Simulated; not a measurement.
# Trial structures of GaS3: starts and ends

Level of theory: DFT PBE, scalar-relativistic, plane waves, PAW. All cells share a 420 eV cutoff and Γ-centred k meshes spaced at most about 0.3 Å⁻¹ (about 0.25 or finer for metals, 2π included). No spin polarisation in the final relaxations.

Each guess was relaxed in cell and atoms at zero pressure, within the symmetry of its start. These are static total energies at zero pressure. Coordination counts S atoms around Ga (those within 1.25 times the shortest such distance or 1.15 times the sum of covalent radii; a plus sign parts nearer from farther groups; the shortest distance is added where it is long for a bond).

```
guess    made from  start group  V start (Å³/atom)            end group  V end (Å³/atom)  coordination at the end  gap on mesh (eV)  E over the lowest end (meV/atom)
    1   MgZr3 type        Pm-3m               29.7                Pm-3m             17.3         Ga 12 from 2.9 Å                 0                               657
    2   TiCl3 type        P-31m               23.0                P-31m             22.5                     Ga 6                 0                               136
    3  random cell        Im-3m               25.4                Im-3m             17.5                     Ga 6                 0                                 0
    4  random cell       P6/mmm               23.2                    ?                ?                        ?                 ?                                 ?
    5   ZrCl3 type     P6_3/mcm               24.2             P6_3/mcm             17.8                     Ga 6                 0                                40
    6  random cell        Fm-3m               21.3  Fm-3m (BiF3 (D0_3))             16.6        Ga 8+6 from 2.8 Å                 0                               512
    7   ZrMo3 type        Pm-3n               19.0                Pm-3n             16.9         Ga 12 from 2.9 Å                 0                               579
```

Guess 4 as it starts:

Space group P6/mmm (No. 191). a = 3.843 Å, b = 3.843 Å, c = 7.262 Å, α = 90.00°, β = 90.00°, γ = 120.00°
```tsv
atom	site	symmetry	x	y	z
Ga	1a	6/mmm	0.0000	0.0000	0.0000
S	3f	mmm	0.5000	0.0000	0.0000
```

Question: Predict the end of this guess and its energy over the lowest end.

Answer: It ends in space group P6/mmm (No. 191), with a = 5.196 Å, c = 5.462 Å, 31.9 Å³/atom and no gap; its coordination is Ga 6. It lies 0.45 eV/atom over the lowest end, above guess 2 and below guess 6. Counting S atoms around Ga, this end and the lowest (guess 3) both have Ga 6.

Space group P6/mmm (No. 191). a = 5.196 Å, b = 5.196 Å, c = 5.462 Å, α = 90.00°, β = 90.00°, γ = 120.00°
```csv
atom,site,symmetry,x,y,z
Ga,1a,6/mmm,0.0000,0.0000,0.0000
S,3f,mmm,0.5000,0.0000,0.0000
```

The zero of energy is the elements' standard structures at the same level; no fitted shifts are applied.

Question: Is the lowest end bound against the elements?

Answer: No: its formation energy is +0.10 eV/atom. A positive value: parting into the elements would lower its energy.

Weakly bound directions are ill-defined at this level, which has no dispersion term (P-31m, P6/mmm), and this can change margins and order among such cells. In Im-3m, P6/mmm, Fm-3m, Pm-3m an odd number of electrons in the primitive cell allows no gap without spin; a larger cell or a magnetic state could open one. A magnetic state wasn't ruled out in cells without spin, among them P6/mmm, Fm-3m, Pm-3n, Pm-3m. The reference form of S is held partly by dispersion forces, which this level lacks. Cells relaxed within their symmetry can be saddle points. A lower structure may well exist outside this small set. Some types were kept out of the candidates beforehand, so the set may lack a known form.

Time and hardware: 7 of the runs behind this (PBE cell relaxation; inputs of 4 to 8 atoms) took 8.3 to 80 s of wall time each (median 16 s), on one thread of Intel Xeon 6975P-C (Granite Rapids). Launch command: `dft run input.yaml --threads 1 --pin off --max-ram 2560MiB --backend cpu --events-out ev --progress --plain --runs-dir out`. The hosts were shared with other jobs. The program was a development build.
